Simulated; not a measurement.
## Notes on WC

```
CELL_PARAMETERS angstrom
0.00000 2.17792 2.17792
2.17792 0.00000 2.17792
2.17792 2.17792 0.00000
ATOMIC_POSITIONS crystal
W 0.00000 0.00000 0.00000
C 0.50000 0.50000 0.50000
```

Single point with PBE, no spin polarisation. Cutoff 420 eV, PAW datasets, 13×13×13 Γ-centred k mesh, fermi-dirac filling (width 0.0623 eV).

Task: What is the formation energy?

Result: 0.30 eV an atom against the elements' usual phases (free molecules for gases, crystals otherwise, with no correction for O₂ or N₂), so at this geometry it isn't bound against them. Relaxing would lower it.

Task: Which element gives electrons and which takes them?

Result: Bader charges in e: W +1.66, C -1.66. In the mean W gives up most and C takes most.

Task: What happens at the Fermi level?

Result: It is a metal, with about 1.1 states/eV a cell as the mean within 0.25 eV of the Fermi level, mostly W d (76 %) and C p (19 %).

Task: Describe some of the short contacts.

Result: W–C at 2.18 Å: least valence density 0.64 e/Å³ and ELF 0.31 there. These are pseudo-fields; inside the PAW spheres they differ from the all-electron ones.

Origin: a known structure type with other elements, at an estimated volume, so it need not be a known compound.

Run time: the run behind this (2 atoms in its input) took 27 s on one thread (processor not recorded). The program was a development build.
